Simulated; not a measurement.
## Sc₂Cu₂Ge₄O₁₃: field gradients at two levels of theory

Cell: a computed structure from the Materials Project (it need not be an observed phase), its atoms then relaxed with PBE in this cell.

```xyz
42
Lattice="4.9814 0.0000 0.0000 0.0000 8.8722 0.0000 -1.3140 0.0000 12.3700" Properties=species:S:1:pos:R:3 pbc="T T T"
Sc    3.9286    0.5511    7.7548
Sc   -0.2612    4.9872    4.6152
Sc   -0.2612    8.3211    4.6152
Sc    3.9286    3.8850    7.7548
Cu    3.5946    8.8532   10.8469
Cu    0.0728    4.4171    1.5231
Cu    0.0728    0.0190    1.5231
Cu    3.5946    4.4552   10.8469
Ge    2.3228    6.6542    6.3709
Ge    1.3446    2.2181    5.9991
Ge    0.6321    6.6542   12.2828
Ge    3.0353    2.2181    0.0872
Ge    0.6217    6.6542    9.2914
Ge    3.0457    2.2181    3.0786
Ge    2.1351    6.6542    2.8869
Ge    1.5323    2.2181    9.4831
O     4.0005    3.7004    0.0534
O    -0.3331    8.1365   12.3166
O    -0.3331    5.1718   12.3166
O     4.0005    0.7357    0.0534
O     0.8738    6.6542    5.3554
O     2.7936    2.2181    7.0146
O     4.0376    3.6881    3.1265
O    -0.3702    8.1242    9.2434
O    -0.3702    5.1841    9.2434
O     4.0376    0.7480    3.1265
O     0.3789    3.7013    6.1174
O     3.2885    8.1374    6.2525
O     3.2885    5.1709    6.2525
O     0.3789    0.7348    6.1174
O     1.6016    6.6542   10.7954
O     2.0658    2.2181    1.5746
O     0.1640    2.2181    8.3625
O     3.5034    6.6542    4.0074
O     1.7973    2.2181    4.2879
O     1.8701    6.6542    8.0820
O     0.6506    2.2181   11.0489
O     3.0167    6.6542    1.3211
O     2.5646    0.7740    9.3771
O     1.1028    5.2101    2.9929
O     1.1028    8.0982    2.9929
O     2.5646    3.6621    9.3771
```

Atom numbers follow the list; atoms alike are taken as one site, whose name carries the number of the first.

First run. All values are calculated (DFT, PBE, plane waves and PAW, scalar-relativistic, collinear spin, 420 eV cutoff, Γ-centred 5×3×2 k-points, Fermi–Dirac smearing 0.02 eV), not measured. Start moments as typed (μB): 0 0 0 0 -1 1 1 -1 0 0 0 0 0 0 0 0 0 0 0 0 0 0 0 0 0 0 0 0 0 0 0 0 0 0 0 0 0 0 0 0 0 0 by atom.

```csv
site,atom,V_zz (10²¹ V/m²),η,m (μB)
Sc,1,-2.80,0.96,0.00
Cu,5,-11.02,0.18,-0.59
Ge9,9,5.43,0.01,0.00
Ge11,11,2.72,0.95,0.00
Ge13,13,2.52,0.78,0.00
Ge15,15,4.44,0.54,0.00
O17,17,-11.12,0.35,-0.01
O21,21,9.62,0.32,0.01
O23,23,9.49,0.88,0.06
O31,31,-10.90,0.75,0.02
O33,33,9.57,0.37,-0.01
O35,35,13.56,0.30,0.01
O37,37,-10.59,0.77,0.02
O39,39,9.22,0.77,-0.06
```

Second run. The same atoms and settings, except that a Hubbard term is added (U = 5.0 eV on Cu d).

**Question.** What does the second run give?

**Answer.** 

```tsv
site	atom	V_zz	η	change of V_zz	m (μB)
Sc	1	-2.80	0.95	0.00	0.00
Cu	5	-13.29	0.22	-2.27	-0.66
Ge9	9	5.44	0.01	+0.01	0.00
Ge11	11	2.67	1.00	-0.05	0.00
Ge13	13	2.64	0.74	+0.12	0.00
Ge15	15	4.55	0.53	+0.11	0.00
O17	17	-10.59	0.53	+0.53	-0.01
O21	21	9.65	0.32	+0.03	0.00
O23	23	9.50	0.85	+0.01	0.05
O31	31	-10.85	0.76	+0.05	0.01
O33	33	9.55	0.36	-0.02	-0.01
O35	35	13.57	0.30	+0.01	0.01
O37	37	-10.56	0.78	+0.03	0.01
O39	39	9.22	0.72	0.00	-0.06
```

The largest change of V_zz is on Cu, from -11.02 to -13.29. In per cent, |V_zz| changes by 0 on Sc, +21 on Cu, -2 to +5 on Ge, -5 to 0 on O (all sites that start above 0.5). Where |V_zz| stays above 0.1, η moves most on O17, from 0.35 to 0.53. The table leaves out 1 of the 15 sites, with |V_zz| up to 8.98; their tensors move by 0.01 at most along any direction. The statements above cover all sites. The absolute magnetisation of the cell goes from 3.7 to 3.9 μB.

The magnetic order is the one that the run reached from its start moments, not necessarily the measured one.
For the first run: The largest force is 0.3 eV/Å, so the atoms aren't at the calculated equilibrium and relaxing them would move these values.

Cost: of two timed runs behind this (inputs of 42 atoms), the shorter took 1.9 min of wall time and the longer 2.6 min, on 4 threads of Intel Xeon 6975P-C (Granite Rapids). Launch command: `dft run input.yaml --threads 4 --pin off --max-ram 8192MiB --backend cpu --events-out ev --progress --plain --runs-dir out`. The hosts were shared with other jobs. The program was a development build.
